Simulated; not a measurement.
SnGe2N2 polymorphs, one row open

The calculation used DFT PBE, scalar-relativistic, plane waves, PAW. All cells share a 420 eV cutoff and Γ-centred k meshes spaced at most about 0.3 Å⁻¹ (about 0.25 or finer for metals, 2π included). No spin polarisation.

These are static total energies at zero pressure. Rows are sorted by volume; energies count from the lowest form computed. Coordination counts N atoms around Ge and Sn (those within 1.25 times the shortest such distance or 1.15 times the sum of covalent radii, 1.27 where that leaves under three; a plus sign parts nearer from farther groups; the shortest distance is added where it exceeds 1.18 times the sum of covalent radii).

```csv
row,form,source,atoms,coordination,V (Å³/atom),gap on mesh (eV),ΔE (meV/atom)
1,R-3m,invented,5,"Sn 6 from 3.0 Å, Ge 3",15.0,0,71
2,C2/m,invented,5,"Sn 4+2 from 2.9 Å, Ge 3",15.1,0,59
3,R-3m,invented,5,"Sn 6, Ge 1",16.0,0,130
4,P-4m2,invented,5,"Sn 2 from 3.1 Å, Ge 4",17.8,0,?
5,R-3m,invented,5,"Sn 6+6 from 4.9 Å, Ge 3",21.6,0,8
6,P-6m2,invented,5,"Sn 6+6 from 4.9 Å, Ge 3",21.6,0,0
```

The cell of row 4:

```xyz
5
Lattice="3.7851 0.0000 0.0000 0.0000 3.7851 0.0000 0.0000 0.0000 6.2061" Properties=species:S:1:pos:R:3 pbc="T T T"
Sn    1.8925    1.8925    0.0000
Ge    0.0000    1.8925    2.3682
Ge    1.8925    0.0000    3.8379
N     0.0000    0.0000    3.1030
N     1.8925    1.8925    3.1030
```

Question: Estimate the missing energy, and say where the row ranks.

Answer: 265 meV/atom, which puts it above row 3, the highest in the table. The shortest distance is 2.03 Å (Ge–N) in row 4 and 1.90 Å (Ge–N) in the lowest form (row 6). The lowest form (row 6) holds Ge–Ge pairs (shortest 2.56 Å); in row 4 the shortest Ge–Ge distance is 3.05 Å.

An observed structure of this formula, if there is one, may be missing.

No dispersion correction is applied, so the spacing and binding between layers, chains or molecules are poorly described (P-6m2, R-3m at 21.6 Å³/atom, R-3m at 15.0 Å³/atom), and this can change margins and order among such cells. The zero gap of C2/m, R-3m at 15.0 Å³/atom, P-4m2 may come from the functional, which often closes small gaps. Cells relaxed within their symmetry can be saddle points. Some candidate types were left out of the draw beforehand, so a known form may be missing.
